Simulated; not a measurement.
Method: DFT PBE, scalar-relativistic, plane waves, PAW. All cells share a 420 eV cutoff and Γ-centred k meshes spaced at most about 0.3 Å⁻¹ (about 0.25 or finer for metals, 2π included). No spin polarisation.

All energies are static (0 K, no zero-point motion).

Problem. Which of these relaxed structures of Cd3TeSe2 is the lowest in energy?
A. Space group P6/mmm (No. 191), hexagonal, a = 7.271 Å, c = 3.696 Å. Cd is surrounded by 4 Se at 2.80 Å, 6 Cd at 3.64–3.70 Å and 4 Te at 4.08 Å; around Te lie 2 Te at 3.70 Å, 12 Cd at 4.08 Å and 6 Se at 4.20 Å; Se has 6 Cd at 2.80 Å, 2 Se at 3.70 Å, 3 Se at 4.20 Å and 3 Te at 4.20 Å.
B. Space group P3m1 (No. 156), trigonal, a = 4.482 Å, c = 10.980 Å. Cd on its first site is surrounded by 4 Se at 2.69–2.72 Å; Cd on its second site is surrounded by 3 Se at 2.72 Å and 1 Te at 2.86 Å; Te is surrounded by 4 Cd at 2.81–2.86 Å; Se on its first site has 4 Cd at 2.69–2.72 Å; 2 more sites not described.
C. Space group P-3m1 (No. 164), trigonal, a = 4.237 Å, c = 10.235 Å. Cd on a site of symmetry 3m has 3 Se at 2.90 Å and 3 Cd at 3.03 Å; around Cd on a site of symmetry -3m lie 6 Cd at 3.03 Å; around Te lie 6 Se at 3.01 Å; Se is surrounded by 3 Cd at 2.90 Å and 3 Te at 3.01 Å.

Solution. B. The next of these, A, lies 0.49 eV/atom higher. Counting Se or Te atoms around Cd (for each partner element, those within 1.25 times its shortest distance or 1.15 times the sum of covalent radii, where it is the nearest in units of that sum or under 1.3; the shortest distance is added where it exceeds 1.18 times the sum of covalent radii; a slash parts the counts of unlike sites): B has Cd 4; A has Cd 4; C has Cd 3/6 from 4.2 Å. All come from invented guesses. The lowest form computed isn't among them: it has Te and Se ordered on zinc blende sites, space group I-4m2 (No. 119), 31.8 Å³/atom and lies 4 meV/atom below the best shown.

These runs have no spin–orbit coupling, which can matter for Te. Cells relaxed within their symmetry can be saddle points. Some candidate types were left out of the draw beforehand, so a known form may be missing.
